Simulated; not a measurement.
Computed with DFT PBE, scalar-relativistic, plane waves, PAW. Cutoff 420 eV, Γ-centred meshes of about 0.25 Å⁻¹ or finer for metals and 0.3 Å⁻¹ for insulators (2π included), Gaussian smearing. Collinear spin where magnetic atoms keep a moment.

Structures of CsYb3Ta2W, relaxed with PBE:

A. (no moments)

Space group R-3m:H (No. 166). a = 6.254 Å, b = 6.254 Å, c = 16.427 Å, α = 90.00°, β = 90.00°, γ = 120.00°
```csv
atom,site,symmetry,x,y,z
Cs,3b,-3m,0.6667,0.3333,0.8333
Yb,9e,.2/m,0.0000,0.5000,0.0000
Ta,6c,3m,0.3333,0.6667,0.8144
W,3a,-3m,0.0000,0.0000,0.0000
```

B. (no moments)

Space group P4/mmm (No. 123). a = 5.001 Å, b = 5.001 Å, c = 11.142 Å, α = 90.00°, β = 90.00°, γ = 90.00°
| atom | site | symmetry | x | y | z |
| --- | --- | --- | --- | --- | --- |
| Cs | 1a | 4/mmm | 0.0000 | 0.0000 | 0.0000 |
| Yb | 2g | 4mm | 0.0000 | 0.0000 | 0.3309 |
| Yb | 1c | 4/mmm | 0.5000 | 0.5000 | 0.0000 |
| Ta | 2e | mmm. | 0.0000 | 0.5000 | 0.5000 |
| W | 1d | 4/mmm | 0.5000 | 0.5000 | 0.5000 |

C. (ferromagnetic moments up to 1.0 μB)

Space group P-6m2 (No. 187). a = 5.129 Å, b = 5.129 Å, c = 8.738 Å, α = 90.00°, β = 90.00°, γ = 120.00°
```json
{"atom": "Cs", "site": "1b", "symmetry": "-6m2", "x": "0.0000", "y": "0.0000", "z": "0.5000"}
{"atom": "Yb", "site": "2h", "symmetry": "3m.", "x": "0.3333", "y": "0.6667", "z": "0.8209"}
{"atom": "Yb", "site": "1f", "symmetry": "-6m2", "x": "0.6667", "y": "0.3333", "z": "0.5000"}
{"atom": "Ta", "site": "1a", "symmetry": "-6m2", "x": "0.0000", "y": "0.0000", "z": "0.0000"}
{"atom": "Ta", "site": "1e", "symmetry": "-6m2", "x": "0.6667", "y": "0.3333", "z": "0.0000"}
{"atom": "W", "site": "1d", "symmetry": "-6m2", "x": "0.3333", "y": "0.6667", "z": "0.5000"}
```

With PBE the energies per atom relative to A are: B −18 meV, C +147 meV.

Question: Does r2SCAN, as single points on these cells at 500 eV, keep the order?

Answer: The order changes from B < A < C to A < B < C.

```json
{"cell": "A", "group": "R-3m", "coarse PBE screen (meV/atom, to 10)": "0", "PBE, fine mesh (meV/atom)": "0", "r2SCAN at the PBE cell (meV/atom)": "0", "r2SCAN pressure (GPa)": "-1.5", "gap PBE (eV)": "0.00", "gap r2SCAN (eV)": "0.00"}
{"cell": "B", "group": "P4/mmm", "coarse PBE screen (meV/atom, to 10)": "10", "PBE, fine mesh (meV/atom)": "-18", "r2SCAN at the PBE cell (meV/atom)": "13", "r2SCAN pressure (GPa)": "-1.1", "gap PBE (eV)": "0.00", "gap r2SCAN (eV)": "0.00"}
{"cell": "C", "group": "P-6m2", "coarse PBE screen (meV/atom, to 10)": "140", "PBE, fine mesh (meV/atom)": "147", "r2SCAN at the PBE cell (meV/atom)": "116", "r2SCAN pressure (GPa)": "-0.5", "gap PBE (eV)": "0.00", "gap r2SCAN (eV)": "0.00"}
```

Energies count from A, gaps are read on the mesh, and pressure is positive in compression.

Even the lowest cell shown lies +1.28 eV/atom against the elements' standard structures at this level. For metals, differences of a few meV/atom aren't resolved. These runs have no spin–orbit coupling, which can matter for Ta and W. The 4f shell of Yb is treated without a Hubbard U. Trial moments fell under 0.15 μB along the way in R-3m and P4/mmm; another start might hold them. B has imaginary phonons (to 97i cm⁻¹), so it is a saddle point at this level. Other cells relaxed within their symmetry can be saddle points.

Wall times, where recorded: PBE single point (7 atoms), 50 s on one thread; r2SCAN single point (3 runs, 7 atoms), 42 s to 4 min each on one thread; PBE phonon run, 6 min on 3 threads; PBE cell relaxation (3 runs, 7 atoms), 4 to 11 min each on one thread. They ran on Intel Xeon Gold 6455B (Sapphire Rapids) or Intel Xeon Platinum 8259CL (Skylake/Cascade Lake). Launch command of the longest: `dft run input.yaml --threads 1 --pin off --max-ram 2560MiB --backend cpu --events-out ev --progress --plain --runs-dir out`. This isn't a like-for-like benchmark. The hosts were shared with other jobs. The program was a development build.
